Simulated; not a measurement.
Input

```yaml
crystal:
  lattice:
    - [4.4180367493, 0.0, 0.0]
    - [-2.2090183747, 3.8261320597, 0.0]
    - [0.0, 0.0, 2.5339047928]
  atoms:
    - { symbol: Si, position: [1.0, 0.0, 0.0] }
    - { symbol: Si, position: [0.3333333333, 0.6666666667, 0.5] }
    - { symbol: Si, position: [0.6666666667, 0.3333333333, 0.5] }
hamiltonian:
  xc: lda
  pseudopotentials:
    kind: paw
    paw:
      Si: "pseudopotentials/Si.paw"
basis:
  ecutwfc: 420
  fft_grid_basis: typed
kpoints:
  mp_grid: { grid: [11, 11, 16], shift: [0, 0, 0] }
magnetization:
  spin_polarized: false
scf:
  occupations: { method: fermi_dirac, width: 0.1 }
output:
  write_density: true
  write_potential: true
  elf: true
  volumetric_format: npy
```

and its output:

```
Warning: the record states the generating functional pbe (its physics header spells it `PBE`), which answers neither for hamiltonian.xc's functional nor for the lda family's — results may be inconsistent (PPs are generated against a specific XC)
Engine: dft, aarch64-unknown-linux-gnu
Pseudopotentials: kind: paw
Pseudopotential: Si, paw, valence charge 4, recommended cutoff 420 eV (normal) 
Functional definition: SPW92
  exchange = slater_x
  correlation = pw_c
Crystal: 3 atoms, lattice volume = 42.833 Å³
Basis set: ecut = 420 eV, 855 PW (Γ)
Bands: 10, of which v1, the nominal top of the filled ones, is band 6 counted from 1 (5 counted from 0)
Symmetry: 24 space group operations
Space group: P6/mmm (ITA 191), of the structure as read, at distance tolerance 3.5e-5 Å
k-points: 144 of 1936
Non-local potential: Si, projectors of the file, l = 0: 2, l = 1: 2, l = 2: 2
PAW form: soft (Blöchl's): semilocal exchange-correlation on the pseudo side does not see the compensation charge
PAW frozen core: Si, regenerated for the run's functional, and the local potential with it (the file was generated under x = pbe(κ = 0.804, μ = 0.2195149727645171), c = pbe(β = 0.06672455060314922))
PAW one-centre angular grid: Si, 110 points (default); XC on 64 Gauss nodes
Initial density: superposition of atomic densities (neutral atoms: chi_scale 0, normalization atom), corrected by the library's trained network
Initial wavefunctions: pseudopotential atomic-orbital guess
Functional: x = slater, c = lda
SCF iter   1: F=—  HF=-1824.724534 eV  |F-HF|=—  |Δ(HF+E_count)|=         —  Δρ=4.95e-3  dr2=9.34e-3  ethr=1.77e-3  ⟨swp⟩=5.3  Hψ=10177  notcnv=0
SCF iter   2: F=—  HF=-1824.721981 eV  |F-HF|=—  |Δ(HF+E_count)|=   2.55e-3  Δρ=2.94e-3  dr2=3.54e-3  ethr=7.78e-5  ⟨swp⟩=1.0  Hψ=2593  notcnv=0
SCF iter   3: F=—  HF=-1824.720444 eV  |F-HF|=—  |Δ(HF+E_count)|=   1.54e-3  Δρ=1.41e-4  dr2=5.73e-6  ethr=2.95e-5  ⟨swp⟩=2.2  Hψ=2350  notcnv=0
SCF iter   4: F=—  HF=-1824.720441 eV  |F-HF|=—  |Δ(HF+E_count)|=   3.33e-6  Δρ=1.40e-5  dr2=5.11e-8  ethr=4.77e-8  ⟨swp⟩=2.6  Hψ=2446  notcnv=0
iter 5 did not close the SCF: its close was put off for the readings that it lacked (scf_convergence_deferred on its scf_iter line)
SCF iter   5: F=-1824.720441 eV  HF=-1824.720441 eV  |F-HF|=9.66e-11  |Δ(HF+E_count)|=   1.80e-8  Δρ=1.27e-6  dr2=4.41e-10  ethr=4.26e-10  ⟨swp⟩=2.3  Hψ=2308  notcnv=0
SCF iter   6: F=-1824.720441 eV  HF=-1824.720441 eV  |F-HF|=2.27e-12  |Δ(HF+E_count)|=  1.32e-11  Δρ=1.87e-7  dr2=7.94e-12  ethr=3.68e-12  ⟨swp⟩=1.0  Hψ=4394  notcnv=0
the search or the solves at the SCF's close seem to have found levels that the self-consistency loop had missed (the run counts 1). By its estimate they hold under 1e-12 electrons; where the run keeps them, the occupations were computed again with them
SCF 1 converged in 6 iterations: F = -1824.720441 eV  dr2 = 7.94e-12
SCF converged after 6 iterations
Free energy (F): -1824.720441 eV
Harris-Foulkes:  -1824.720441 eV  (|F-HF|=2.27e-12)
Internal energy: -1824.676448 eV  (E = F + TS)
E sigma→0 (E₀):  -1824.698444 eV
Entropy (-TS):   -0.043993 eV (-14.664 meV/atom)
Fermi energy:    10.595786 eV
--- Per-component energies (eV) ---
  E_band       = 59.219966
  E_kinetic    = 125.097968
  E_local      = 3.722650  (includes V_loc(G=0)·N_el)
  E_nonlocal   = 79.913263
  E_hartree    = 1.634939
  E_xc         = -167.911458
  E_vxc        = -145.792376  (∫ρ·V_xc dr)
  E_paw        = -1456.655018  (= ΣΔE_a)
  E_vpaw       = -6.991436  (= ΣTr[D̂ρ^β])
  E_aug_tail   = 0.000020  (compensation charges beyond the density's cutoff)
  E_ewald      = -410.731804
  E_core_change = 0.252992  (= ΣΔE_core)
  E_smearing   = -0.043993  (= −TS)
  E_closure    = 0.000000  (closes the sum)
  Σ components = -1824.720441   (vs F -1824.720441, Δ=0.00e0)
--- Band table (eV; the first three rows and the last of 144) ---
  k-point 0: bands = ["-3.8328", "5.1657", "5.3550", "6.0965", "6.0965", "6.1692", "6.1692", "16.8627", "18.2423", "21.3712"]
  k-point 1: bands = ["-3.7448", "5.2506", "5.4398", "6.1768", "6.1768", "6.2530", "6.2530", "15.0263", "20.0939", "21.2992"]
  k-point 2: bands = ["-3.4809", "5.5048", "5.6933", "6.4172", "6.4172", "6.5045", "6.5045", "12.7485", "19.6534", "20.6436"]
  k-point 143: bands = ["4.2491", "4.2866", "5.0299", "5.0735", "5.1286", "5.8942", "12.0054", "13.1614", "14.3402", "14.4369"]
```

Timing: the run behind this (3 atoms in its input) took 2.9 s of wall time on 2 threads (processor not recorded). The program was a development build.
